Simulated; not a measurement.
A generator proposed this cell of TaF5.

```cif
data_structure
_symmetry_space_group_name_H-M 'P4/mmm'
_symmetry_Int_Tables_number 123
_cell_length_a 2.6545
_cell_length_b 2.6545
_cell_length_c 11.2443
_cell_angle_alpha 90.000
_cell_angle_beta 90.000
_cell_angle_gamma 90.000
_cell_volume 79.23
loop_
_atom_site_label
_atom_site_type_symbol
_atom_site_symmetry_multiplicity
_atom_site_Wyckoff_symbol
_atom_site_fract_x
_atom_site_fract_y
_atom_site_fract_z
_atom_site_occupancy
Ta1 Ta 1 c 0.50000 0.50000 0.00000 1
F1 F 2 h 0.50000 0.50000 0.33448 1
F2 F 2 g 0.00000 0.00000 0.17599 1
F3 F 1 b 0.00000 0.00000 0.50000 1
```

Level of theory: DFT PBE, scalar-relativistic, plane waves, PAW. Settings: cutoff 420 eV, Γ-centred mesh 6×6×2 on the computed 6-atom cell, Gaussian smearing of 0.10 eV; collinear spin from starting moments 1.0 0.0 0.0 0.0 0.0 0.0 μB.

The zero of energy is the elements' standard structures at the same level (F₂ as a molecule); no fitted shifts are applied.

Problem. How far from equilibrium is it?

Solution. The pressure is -8.5 GPa (the mean over three directions, positive in compression), the largest force is 3.68 eV/Å, and the energy is +0.04 eV/atom against the elements. The shortest distance is 2.59 Å.

Problem. Is it a good guess?

Solution. A poor one: relaxing gains about 1.6 eV/atom (the start's value is from the coarse mesh, so the gain is rough) in 29 ionic steps and ends at −1.61 eV/atom on the finer mesh. The symmetry stays P4/mmm (No. 123). The volume per atom grows by 10.2 %, from 13.2 to 14.6 Å³. The shortest distance goes from 2.59 Å (F–F) to 1.86 Å (Ta–F). The ratio c/a of the conventional cell changes by a factor of 0.65. Conventional cell: a = 3.159 Å, c = 8.750 Å. Ta is surrounded by 2 F at 1.86 Å and 8 F at 2.47 Å; F on a site of symmetry 4mm has 1 Ta at 1.86 Å, 4 F at 2.38 Å, 4 F at 3.16 Å and 4 F at 3.36 Å; F on a second site of symmetry 4mm is surrounded by 1 F at 2.09 Å, 4 F at 2.38 Å, 4 Ta at 2.47 Å, 4 F at 3.16 Å and 1 F at 3.33 Å; 1 more site not described.

The last run used collinear spin, a 12×12×4 mesh (in the run's order of axes) for its 6-atom cell and Gaussian smearing of 0.10 eV. No dispersion correction is applied, so the spacing and binding between layers, chains or molecules are poorly described. These runs have no spin–orbit coupling, which can matter for Ta. The magnetic state reached may not be the lowest. The relaxation can't lower the symmetry of the start, and the grade says only how near the guess is to its own end. A structure relaxed within its symmetry needn't be a true minimum. Another cell of TaF5 relaxed alike but without spin, in P-62m, lies 0.65 eV/atom lower, so this cell isn't the stable form at this level.

Wall time of the runs with 6 atoms in the input, where recorded: PBE single point, 31 s; PBE cell relaxation (3 runs), 61 s to 6.9 min each. They ran on one thread of Intel Xeon at 2.5 GHz (Skylake/Cascade Lake). Launch command: `dft run input.yaml --threads 1 --pin off --max-ram 2560MiB --backend cpu --events-out ev --progress --plain --runs-dir out`. This isn't a like-for-like benchmark. The hosts were shared, and the program was a development build.
